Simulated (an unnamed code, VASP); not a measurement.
## Two plane-wave programs on Cr

Contents of INCAR:

```
SYSTEM = Cr
PREC = Accurate
ENCUT = 520
EDIFF = 1E-7
ISMEAR = -1
SIGMA = 0.6
LREAL = .False.
LASPH = .True.
NELM = 60
ALGO = Normal
ISIF = 2
LWAVE = .False.
LCHARG = .False.
GGA = PE
NBANDS = 12
```

The input KPOINTS:

```
Automatic mesh
0
Gamma
  15 15 15
  0 0 0
```

Contents of POSCAR:

```
Cr
1.0
   -1.4243177237      1.4243177237      1.4243177237
    1.4243177237     -1.4243177237      1.4243177237
    1.4243177237      1.4243177237     -1.4243177237
Cr
1
Direct
    0.0000000000      0.0000000000      0.0000000000
```

Input for the unnamed code:

```yaml
crystal:
  lattice:
    - [-1.4243177237, 1.4243177237, 1.4243177237]
    - [1.4243177237, -1.4243177237, 1.4243177237]
    - [1.4243177237, 1.4243177237, -1.4243177237]
  atoms:
    - { symbol: Cr, position: [0.0, 0.0, 0.0] }
hamiltonian:
  xc: pbe
  pseudopotentials:
    kind: paw
    paw:
      Cr: "pseudopotentials/Cr.paw"
basis:
  ecutwfc: 420
  fft_grid_basis: typed
kpoints:
  mp_grid: { grid: [15, 15, 15], shift: [0, 0, 0] }
magnetization:
  spin_polarized: false
scf:
  occupations: { method: fermi_dirac, width: 0.6 }
  lower_state_search: "off"
output:
  stress: true
```

Alike in both runs: task single point; functional PBE; k mesh 15 × 15 × 15; occupations fermi-dirac, width 0.6 eV; no spin polarisation.

|  | VASP | unnamed code |
| --- | --- | --- |
| version | VASP 6.6.1 | unnamed code |
| potentials or method | VASP PAW PBE potentials, release 64 (Cr_pv) | plane waves (420 eV) with PAW, scalar-relativistic |
| plane-wave cutoff (eV) | 520 | 420 |
| valence electrons in the cell | 12 | 14 |

VASP gave:

| Quantity | Value |
| --- | --- |
| pressure (GPa) | 14.0 |

Problem. Which values does the unnamed code return?

Solution. Pressure (GPa): 14.2.

With one functional, cell and mesh, what is left measures potentials, basis and numerics. The two sets of potentials don't hold the same shells in valence.

Caveats: the run has no spin polarisation. Spin polarisation is off, so any magnetic state and its effect on volume and gap are missing.

Time and hardware:

|  | unnamed code | VASP |
| --- | --- | --- |
| wall time | 1.3 s | not given |
| run on | 1 thread | 1 core |
| processor | Intel Xeon Platinum 8259CL (Skylake/Cascade Lake) | Intel Xeon 6975P-C |
| launch command | `dft run input.yaml --threads 1 --pin off --max-ram 3584MiB --backend cpu --events-out ev --progress --plain --runs-dir out` | `mpirun -np 1 vasp_std > vasp.out` |

Each time is that of a single run on a shared host, so it is rough. A time includes anything else that the run computed. The unnamed code was a development build.
